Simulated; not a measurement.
A set of 12 reactions (ligand exchange), with CCSD(T)/CBS values in kJ/mol:

```json
{"reaction": "`C[CH](Cl)[GeH3]` + `NC1=C[SiH2]1` → `[GeH3][NH]C1=C[SiH2]1` + `CCCl`", "ΔE": "-31.8"}
{"reaction": "`[SiH3]/C=C\\CCl` + `CC(=O)O` → `CC(=O)O[SiH3]` + `C=CCCl`", "ΔE": "-85.9"}
{"reaction": "`[CH3][Y]([NH2])[NH2]` + NH₃ → `[NH2][Y]([NH2])[NH2]` + CH₄", "ΔE": "-122.5"}
{"reaction": "`O[SiH2]/C=C\\[SiH](O)F` + H₂S → `O[SiH](F)S` + `C=C[SiH2]O`", "ΔE": "-50.0"}
{"reaction": "`[OH][In]([SH])[Cl]` + `O[SiH3]` → `[SiH3][O][In]([SH])[Cl]` + H₂O", "ΔE": "-20.0"}
{"reaction": "`[NH]=[Nb]([NH2])([NH2])[OH]` + H–F → `[NH]=[Nb]([NH2])([NH2])[F]` + H₂O", "ΔE": "-41.8"}
{"reaction": "`CO[SiH](F)[O][GeH3]` + `N[SiH](F)F` → `F[SiH](F)[NH][GeH3]` + `CO[SiH](O)F`", "ΔE": "29.0"}
{"reaction": "`FB[SeH]` + NH₃ → `NB[SeH]` + H–F", "ΔE": "9.0"}
{"reaction": "`[F][SnH3]` + `CCS` → `CC[S][SnH3]` + H–F", "ΔE": "-8.6"}
{"reaction": "`[F][Mg][Br]` + HBr → `[Br][Mg][Br]` + H–F", "ΔE": "-32.7"}
{"reaction": "`[F][Sn]([F])([F])[GeH3]` + H₂S → `[F][Sn]([F])([F])[SH]` + GeH₄", "ΔE": "11.0"}
{"reaction": "`[OH][Ga]([F])[Br]` + `O[SiH3]` → `[OH][Ga]([Br])[O][SiH3]` + H–F", "ΔE": "0.5"}
```

Isolated molecules relaxed with PBE0-D4/def2-TZVP; ΔE leaves out vibrations. CBS: MP2 limit from def2 TZ/QZ plus the TZ coupled-cluster correction, frozen cores. This one scheme is used for every species. Double bonds are as drawn, so ΔE can hold a change between cis and trans. DFT in def2-TZVPP. B3LYP here is the variant with VWN-RPA as its local correlation; programs differ in this. Elements past krypton have def2 core potentials. For Br, Ga, Ge, In, Mg, Nb, Se, Sn, Y outer-core shells are correlated without core-valence functions, which leaves a few kJ/mol of doubt a bond. Scalar relativity is left out up to krypton. Each species was taken in one conformer, which may not be the lowest.

Give the mean, mean absolute and largest difference (level minus CCSD(T)/CBS, kJ/mol) for: r2SCAN-D4, B3LYP-D4, ωB97X-V, ωB97M-V, B2PLYP, PBE, B3LYP, HF/def2-TZVPP, CCSD/def2-TZVPP, CCSD(T)/def2-TZVPP, HF/def2-QZVPP, MP2/def2-QZVPP, HF/CBS(def2), MP2/CBS(def2). (Best estimate.)

The program gave:
```tsv
level	mean	mean absolute	largest
r2SCAN-D4	3.3	5.4	13.4
B3LYP-D4	3.5	5.7	11.2
ωB97X-V	3.4	5.2	16.5
ωB97M-V	3.2	4.1	11.2
B2PLYP	2.9	6.3	16.0
PBE	5.8	8.5	19.1
B3LYP	5.2	9.1	24.7
HF/def2-TZVPP	-0.5	12.3	28.5
CCSD/def2-TZVPP	0.9	2.3	6.4
CCSD(T)/def2-TZVPP	0.8	1.8	-3.5
HF/def2-QZVPP	-0.1	12.6	31.5
MP2/def2-QZVPP	-1.4	2.2	-6.0
HF/CBS(def2)	0.0	12.6	32.0
MP2/CBS(def2)	-1.9	2.5	-8.2
```

The largest T1 diagnostic in the set is 0.020, for `[NH]=[Nb]([NH2])([NH2])[F]` (customary mark 0.02).

CCSD(T)/CBS is a level of theory with its own doubt, and the functionals carry their triple-zeta basis error, so these figures describe this set and don't rank the functionals.

Wall times of runs on species here (2 to 14 atoms): PBE0-D4/def2-TZVPP single point (40 runs), 0.15 to 8.5 s each on 2 to 4 threads, plus one NVIDIA H100 GPU for 2 of the runs; wB97X-V/def2-TZVPP single point (40 runs), 0.4 to 17 s each on 2 to 4 threads, plus one NVIDIA H100 GPU for 2 of the runs; MP2/def2-QZVPP single point (30 runs), 3.6 to 40 s each on 2 to 4 threads, plus one NVIDIA H100 GPU for 4 of the runs; PBE0-D4/def2-TZVP vibrational analysis (34 runs), 0.8 s to 4 min each on 2 to 4 threads, plus one NVIDIA H100 GPU for 2 of the runs. They ran on various AMD EPYC, Arm Neoverse and Intel Xeon processors (where recorded). Some hosts and some GPUs were shared, and the program was a development build.
